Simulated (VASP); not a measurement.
The system is HPbO2.

```xyz
4
Lattice="3.2389 0.0000 0.0000 0.0000 3.2389 0.0000 0.0000 0.0000 6.4850" Properties=species:S:1:pos:R:3 pbc="T T T"
H     1.6194    1.6194    3.2425
Pb    0.0000    0.0000    0.0000
O     0.0000    0.0000    2.1425
O     0.0000    0.0000    4.3425
```

The cell was built by a generator and needn't be a form met in nature.

```yaml
Program: VASP 6.6.1
Task: relaxation of cell and atoms
Functional: PBE
Potentials_or_basis: VASP PAW PBE potentials, release 64 (H, Pb_d, O)
Cutoff: 600 eV
k_mesh: 6 × 6 × 4
Occupations: gaussian, width 0.1 eV
Spin: no spin polarisation
```

At the start: pressure -6.4 GPa; volume 17.01 Å³/atom.

Task: Where does the relaxation end?

Result: Over 47 steps the energy falls by 229.6 meV/atom and the volume is 20.12 Å³/atom (+18.3 %); space group P4/mmm (No. 123, to 0.05 Å).

The path:
```csv
step,energy change (eV),largest force (eV/Å),pressure (GPa),volume (Å³)
1,0.0000,0.1930,-6.35,68.03
3,-0.1687,0.5449,-0.92,64.14
5,-0.2595,0.1442,0.49,59.68
7,-0.2693,0.1436,-1.60,58.97
9,-0.2780,0.2451,-0.67,58.24
11,-0.3849,1.0155,4.83,51.68
13,-0.3867,1.0718,4.16,52.02
15,-0.3875,1.0567,4.37,51.91
17,-0.3877,0.9534,5.37,51.46
19,-0.3890,1.0061,4.92,51.67
21,-0.3958,1.0006,4.93,51.71
23,-0.4225,0.9455,5.02,51.88
25,-0.5141,0.5023,5.61,52.56
27,-0.5506,0.3668,6.44,53.11
29,-0.6549,0.0819,2.24,56.51
31,-0.7398,0.1451,-1.03,63.09
33,-0.8073,0.8718,0.90,66.38
35,-0.8732,0.6390,2.75,71.75
37,-0.8941,0.4197,0.93,73.92
39,-0.9094,0.0924,-0.22,77.23
41,-0.9112,0.2025,0.21,77.45
43,-0.9154,0.0061,0.55,78.47
45,-0.9166,0.2079,0.09,79.32
47,-0.9183,0.0062,-0.01,80.49
```

Final structure:
```
H Pb O
1.0
     3.71229    0.00000    0.00000
     0.00000    3.71229    0.00000
     0.00000    0.00000    5.84061
H Pb O
1 1 2
Direct
  0.50000 0.50000 0.50000
  0.00000 0.00000 0.00000
  0.00000 0.00000 0.38798
  0.00000 0.00000 0.61202
```

Caveat: the volume moved by over 15 % at a fixed basis, so the end points are rough; an odd number of electrons without spin polarisation forces a metal; a magnetic or distorted state may lie lower.

Time and hardware: the PBE cell relaxation behind this (4 atoms in its input) needed 23 min of wall time on one MPI rank of Intel Xeon Platinum 8488C (Sapphire Rapids). Launch command: `mpirun -np 1 vasp_std > vasp.out`. The host was shared with other jobs, which can slow a run.
